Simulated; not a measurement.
A free-standing GeS-type puckered monolayer of PbSe (no longer in that coordination) at its r2SCAN geometry, run at 3 levels of theory. No spin polarisation. The prototype was imposed, so other structures may be more stable.

The LDA input:
```yaml
crystal:
  lattice:
    - [4.385704575, 0.0, 0.0]
    - [0.0, 4.3843347775, 0.0]
    - [0.0, 0.0, 29.1780874004]
  atoms:
    - { symbol: Pb, position: [0.0511434667, 0.0, 0.3738698697] }
    - { symbol: Se, position: [0.5488565333, 0.5, 0.3728892636] }
    - { symbol: Pb, position: [0.5511434667, 0.5, 0.277303723] }
    - { symbol: Se, position: [0.0488565333, 0.0, 0.278284329] }
  periodic: [true, true, false]
kpoints:
  mp_grid: { grid: [6, 6, 1] }
  band_path:
    path:
      - [0.0, 0.0, 0.0]
      - [0.5, 0.0, 0.0]
      - [0.5, 0.5, 0.0]
      - [0.0, 0.5, 0.0]
      - [0.4, 0.0, 0.0]
      - [0.0, 0.45, 0.0]
      - [0.0, 0.4, 0.0]
    npoints: 1
hamiltonian:
  xc: lda
scf:
  occupations: { method: fixed }
  n_extra_bands: 5
output:
  forces: true
  stress: true
  eigenvalues: true
```

Main results, then, where recorded, the levels near the gap in eV from the Fermi energy (columns number the bands from 0), one row a point of the path (Γ, X, S, Y, Γ–X (0.80), Y–Γ (0.10), Y–Γ (0.20)):
```
Crystal: 4 atoms, lattice volume = 561.048 Å³
Symmetry: 4 space group operations
Space group: Pmn21 (ITA 31)
```
```
Basis set: ecut = 420 eV, 11025 PW (Γ)
k-points: 16 of 36 (time reversal used)
SCF 1 converged in 7 iterations: F = -33972.635868 eV  dr2 = 1.00e-8
Free energy (F): -33972.635868 eV
Fermi energy:    -4.986924 eV
--- Forces (eV/Å), atoms counted from 1 ---
  atom   1  Pb      0.00130      0.00000    -0.26565
  atom   2  Se    -0.00130      0.00000    -0.12971
  atom   3  Pb      0.00130      0.00000      0.26565
  atom   4  Se    -0.00130      0.00000      0.12971
--- 2D stress c σ (N/m, compression-positive) ---
       -2.136895       0.000000       0.000000
        0.000000      -2.130546       0.000000
        0.000000       0.000000       0.000000
  P = ½ c Tr σ = -2.1337 N/m
```
```tsv
band_25	band_26	band_27	band_28	band_29	band_30	band_31	band_32
-2.267	-2.265	-1.174	-1.172	-0.168	2.059	4.420	4.682
-1.593	-0.749	-0.749	-0.035	-0.035	1.682	1.682	2.593
-3.912	-2.582	-2.582	-1.236	-1.236	3.866	3.866	5.402
-1.593	-0.750	-0.750	-0.037	-0.037	1.680	1.680	2.591
-1.289	-1.147	-0.585	-0.511	0.227	1.500	2.302	2.557
-1.409	-0.933	-0.628	-0.300	0.182	1.472	1.994	2.502
-1.289	-1.148	-0.586	-0.512	0.225	1.498	2.301	2.555
```

With LDA the valence top lies at Γ–X (0.80 of the way from Γ) and the conduction bottom at Y–Γ (0.10 of the way from Y), 1.25 eV higher; the smallest vertical gap, at Y–Γ (0.20 of the way from Y), is 1.27 eV. The lowest empty level at Γ–X (0.80 of the way from Γ) lies only 28 meV higher, so the place of the conduction bottom isn't settled.

Q: Another run on the same cell gave
```
Basis set: ecut = 500 eV, 14115 PW (Γ)
k-points: 16 of 36 (time reversal used)
SCF 1 converged in 7 iterations: F = -34800.273982 eV  dr2 = 9.02e-8
Free energy (F): -34800.273982 eV
Fermi energy:    -4.851336 eV
--- Forces (eV/Å), atoms counted from 1 ---
  atom   1  Pb    -0.00054      0.00000      0.00018
  atom   2  Se      0.00055      0.00000    -0.00042
  atom   3  Pb    -0.00054      0.00000    -0.00018
  atom   4  Se      0.00055      0.00000      0.00042
--- 2D stress c σ (N/m, compression-positive) ---
       -0.022788       0.000000       0.000000
        0.000000      -0.016708       0.000000
        0.000000       0.000000       0.000000
  P = ½ c Tr σ = -0.0197 N/m
```
```tsv
band_25	band_26	band_27	band_28	band_29	band_30	band_31	band_32
-2.387	-2.385	-1.286	-1.283	-0.257	2.402	4.681	5.131
-1.717	-0.874	-0.874	0.000	0.000	2.112	2.112	2.953
-4.020	-2.670	-2.670	-1.357	-1.357	4.244	4.244	5.879
-1.717	-0.875	-0.875	-0.002	-0.002	2.110	2.110	2.951
-1.407	-1.259	-0.717	-0.467	0.207	1.966	2.735	2.927
-1.535	-1.051	-0.759	-0.247	0.180	1.929	2.416	2.867
-1.407	-1.261	-0.718	-0.468	0.206	1.963	2.734	2.925
```
Which level of theory gave it?

A: It is r2SCAN, on 6×6×1; the blocks that differ from the first input, but for the band path:
```yaml
hamiltonian:
  xc: r2scan
```
With r2SCAN the valence top lies at Γ–X (0.80 of the way from Γ) and the conduction bottom at Y–Γ (0.10 of the way from Y), 1.72 eV higher; the smallest vertical gap, at Y–Γ (0.10 of the way from Y), is 1.75 eV. The lowest empty level at Γ–X (0.80 of the way from Γ) lies only 37 meV higher, so the place of the conduction bottom isn't settled. The mean stress is close to zero (-0.02 N/m).

Q: Another run on the same cell gave
```
Basis set: ecut = 420 eV, 11025 PW (Γ)
k-points: 9 of 16 (time reversal used)
SCF 1 stopped early in 4 iterations: F = -34752.948675 eV  dr2 = 5.24e-5
SCF 2 stopped early in 7 iterations: F = -34756.978076 eV  dr2 = 5.88e-6
hybrid outer 1: dexx = +2.464e-2 eV, tail = 1.43e-4 eV
SCF 3 converged in 6 iterations: F = -34756.978181 eV  dr2 = 1.58e-9
hybrid outer 2: dexx = +1.201e-6 eV, tail = 4.48e-8 eV, Δε = 4.01e-3 eV, ΔF = 1.68e-2 eV/Å
SCF 4 converged in 2 iterations: F = -34756.978181 eV  dr2 = 7.13e-10
hybrid outer 3: dexx = +1.014e-9 eV, tail = 1.53e-9 eV, Δε = 9.26e-5 eV, ΔF = 2.37e-4 eV/Å
Free energy (F): -34756.978181 eV
Fermi energy:    -5.329324 eV
--- Forces (eV/Å), atoms counted from 1 ---
  atom   1  Pb      0.00143      0.00000    -0.08309
  atom   2  Se    -0.00143      0.00000    -0.08483
  atom   3  Pb      0.00143      0.00000      0.08309
  atom   4  Se    -0.00143      0.00000      0.08483
--- 2D stress c σ (N/m, compression-positive) ---
       -0.099764       0.000000       0.000000
        0.000000      -0.093095       0.000000
        0.000000       0.000000       0.000000
  P = ½ c Tr σ = -0.0964 N/m
```
```tsv
band_25	band_26	band_27	band_28	band_29	band_30	band_31	band_32
-2.685	-2.682	-1.478	-1.476	-0.352	3.312	5.185	5.616
-1.938	-1.013	-1.013	0.000	0.000	2.933	2.933	3.888
-4.511	-3.018	-3.018	-1.529	-1.529	5.302	5.302	6.698
-1.937	-1.015	-1.015	-0.002	-0.002	2.931	2.931	3.886
-1.604	-1.437	-0.836	-0.543	0.267	2.732	3.641	3.851
-1.742	-1.208	-0.886	-0.288	0.218	2.714	3.279	3.791
-1.604	-1.438	-0.837	-0.544	0.266	2.730	3.639	3.848
```
Which level of theory gave it?

A: It is PBE0, judged by the exchange loop and the size of the gap (a near hybrid could fit too), on 4×4×1; the blocks that differ from the first input, but for the band path:
```yaml
kpoints:
  mp_grid: { grid: [4, 4, 1] }
hamiltonian:
  xc: pbe0
```
PBE0 gives an indirect gap of 2.45 eV, from Γ–X (0.80 of the way from Γ) to Y–Γ (0.10 of the way from Y); the least direct gap is 2.46 eV at Y–Γ (0.20 of the way from Y). Least and direct gap differ so little that the kind isn't settled. The lowest empty level at Γ–X (0.80 of the way from Γ) lies only 19 meV higher, so the place of the conduction bottom isn't settled. The mean stress, -0.1 N/m, is small, and the program warns that its thresholds are loose for a hybrid's stress.

The hybrids run on coarser meshes, which limits their stresses and small splittings of levels.

Totals of different functionals can't be compared.

Spin-orbit coupling is left out; in compounds of Pb, Bi, Tl or Hg it can lower a gap by up to about 1 eV, split its edges or invert the bands.
